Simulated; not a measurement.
Cu Kα1 powder pattern (kinematic, no thermal factors).
```tsv
2θ (°)	relative intensity
12.12	10
24.38	3
26.93	8
32.12	100
36.94	27
37.42	53
39.47	3
40.73	3
45.17	2
51.40	2
53.59	36
53.95	18
55.52	1
60.05	1
61.32	2
63.54	15
64.19	29
67.19	18
69.75	1
77.74	1
78.62	3
79.81	5
88.05	13
88.64	6
```

The pattern is computed from a structure relaxed with DFT PBE, scalar-relativistic, plane waves, PAW. No spin polarisation. Its elements are Cd, Hg, O.

Q: Give the structure.

A: Cd₂HgO₃.
Space group I4/mmm (No. 139). a = 3.396 Å, b = 3.396 Å, c = 14.590 Å, α = 90.00°, β = 90.00°, γ = 90.00°
| atom | site | symmetry | x | y | z |
| --- | --- | --- | --- | --- | --- |
| Cd | 4e | 4mm | 0.5000 | 0.5000 | 0.3326 |
| Hg | 2b | 4/mmm | 0.5000 | 0.5000 | 0.0000 |
| O | 2a | 4/mmm | 0.0000 | 0.0000 | 0.0000 |
| O | 4e | 4mm | 0.5000 | 0.5000 | 0.1701 |

A pattern alone doesn't exclude other cells with like lines; this is the one computed.

The structure comes from a generated guess; another structure or a mixture of phases may lie lower.

Wall time of the runs with 6 atoms in the input, where recorded: PBE single point, 2.1 min; PBE cell relaxation, 5.6 min. They ran on one thread of Intel Xeon 6975P-C (Granite Rapids). The times give a sense of scale, and aren't a controlled comparison. The hosts were shared, and the program was a development build.
